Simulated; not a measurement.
What DFT gives for CaCu2Ge2

```xyz
5
Lattice="4.3405 0.0000 0.0000 -2.3849 -5.5992 0.0000 0.0000 0.0000 11.0862" Properties=species:S:1:pos:R:3 pbc="T T T"
Ge    2.0982   -2.2481    2.0319
Ge   -0.0218   -5.4124    2.8487
Ca    0.1323   -0.1432    0.5152
Cu   -0.1789   -3.2022    1.3662
Cu    2.0877   -4.1900    3.2242
```

Method: PBE, with U_eff = 2.22 eV on Cu d (all-electron-ortho-atomic projectors), collinear spin; PAW, plane waves to 420 eV, 5×3×1 (shifted by 0, 0.5, 0 steps) mesh, methfessel-paxton occupations (width 0.0111 eV), atoms fixed.

The state carries no moments; the state need not be the lowest.

(1) How is the charge shared?

(2) Describe some of the short contacts.

(3) What happens at the Fermi level?

(4) Which atom feels the largest force, and which way?

Origin: a slab in vacuum, so it need not be a known compound. Caveats: the exchange-correlation potential is rough where the density is thin; the k mesh is coarse if the cell is a metal; atoms or cell far from equilibrium; stress is the mean over slab and vacuum.

## Answers

(1) Bader charges in e: Ca +1.33, Cu -0.49 to -0.11, Ge -0.39 to -0.34. In the mean Ca gives up most and Ge takes most.

(2) Ge–Cu at 2.28 Å: least valence density 0.50 e/Å³ and ELF 0.38 there. Ge–Ge at 2.58 Å: least valence density 0.38 e/Å³ and ELF 0.64 there. Ca–Cu at 3.12 Å: least valence density 0.10 e/Å³ and ELF 0.07 there. Both are smooth PAW fields, read partly inside the augmentation spheres.

(3) It is a metal, with about 2.7 states/eV a cell as the mean within 0.25 eV of the Fermi level, mostly Ge p (61 %).

(4) The largest is on Ge1: 1.52 eV/Å, components (-0.34, 1.18, -0.90). It makes 166° with the line to a nearest neighbour, Cu5 at 2.28 Å, pointing away from it.

The run behind this (5 atoms in its input) took 2 min of wall time on one thread (processor not recorded). The program was a development build.
